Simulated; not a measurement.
Computed with an electronic-structure code, DFT PBE, scalar-relativistic, plane waves, PAW. Settings: cutoff 420 eV, Γ-centred meshes spaced at most about 0.3 Å⁻¹, and about 0.25 Å⁻¹ or finer for metals (2π included), Gaussian smearing. No spin polarisation.

Each guess is relaxed in cell and atoms at zero pressure, on a coarse mesh first where it starts far from rest and then on a converged one. The steps can't lower the symmetry of the start, but it can rise. Energies are static (0 K, no zero-point motion).

Two unrelaxed guesses for In2GaAs3:

A.

```xyz
12
Lattice="4.0392 0.0000 0.0000 -2.0196 3.4980 0.0000 0.0000 0.0000 19.9838" Properties=species:S:1:pos:R:3 pbc="T T T"
In    0.0000    2.3320    6.6612
In    0.0000    2.3320   19.9836
In    2.0196    1.1660    9.9917
In    2.0196    1.1660   16.6531
Ga    0.0000    2.3320   13.3224
Ga    2.0196    1.1660    3.3305
As    0.0000    2.3320    2.4914
As    0.0000    2.3320    9.1528
As    0.0000    2.3320   15.8139
As    2.0196    1.1660    5.8221
As    2.0196    1.1660   12.4832
As    2.0196    1.1660   19.1446
```

B.

```xyz
6
Lattice="5.3342 0.0000 0.0000 -2.6671 4.6196 0.0000 0.0000 0.0000 6.6857" Properties=species:S:1:pos:R:3 pbc="T T T"
In    0.0000    0.0000    2.2041
In    0.0000    0.0000    4.4815
Ga    0.0000    0.0000    0.0000
As    2.6671    1.5398    4.5115
As    2.6671    1.5398    2.1742
As    0.0000    3.0797    3.3428
```

Problem. Do they relax into the same structure? If not, which is lower?

Solution. No. A ends lower, by 0.59 eV/atom. A: P6_3mc at 23.5 Å³/atom → P6_3mc at 27.6 Å³/atom; B: P-6m2 at 27.5 Å³/atom → P-6m2 at 30.2 Å³/atom. Counting As atoms around Ga and In (those within 1.25 times the shortest such distance or 1.15 times the sum of covalent radii; a plus sign parts nearer from farther groups; the shortest distance is added where it is long for a bond), the end of A has In 4, Ga 4 and the end of B has In 3+3, Ga 6+6 from 4.2 Å. The end of B holds As–As pairs (shortest 2.50 Å); in the end of A the shortest As–As distance is 4.09 Å. End of A. Conventional cell: a = 4.261 Å, c = 21.093 Å. In on its first site has 4 As at 2.64–2.67 Å; Ga is surrounded by 4 As at 2.50–2.58 Å; around As on its first site lie 3 Ga at 2.58 Å and 1 In at 2.69 Å; 3 more sites not described. End of B. Conventional cell: a = 4.887 Å, c = 8.764 Å. In has 1 Ga at 2.74 Å, 3 As at 2.85 Å, 3 As at 3.26 Å and 1 In at 3.28 Å; Ga is surrounded by 2 In at 2.74 Å; As on a site of symmetry 3m has 1 As at 2.50 Å, 3 In at 2.85 Å and 3 As at 3.09 Å; 1 more site not described.

Ends held by symmetry can be saddle points. Neither end is the lowest form computed: that has In and Ga ordered on zinc blende sites, space group Imm2 (No. 44) and lies 24 meV/atom below the better end. Some structure types and database cells were kept out of the candidates from the start, so a known form may be missing.
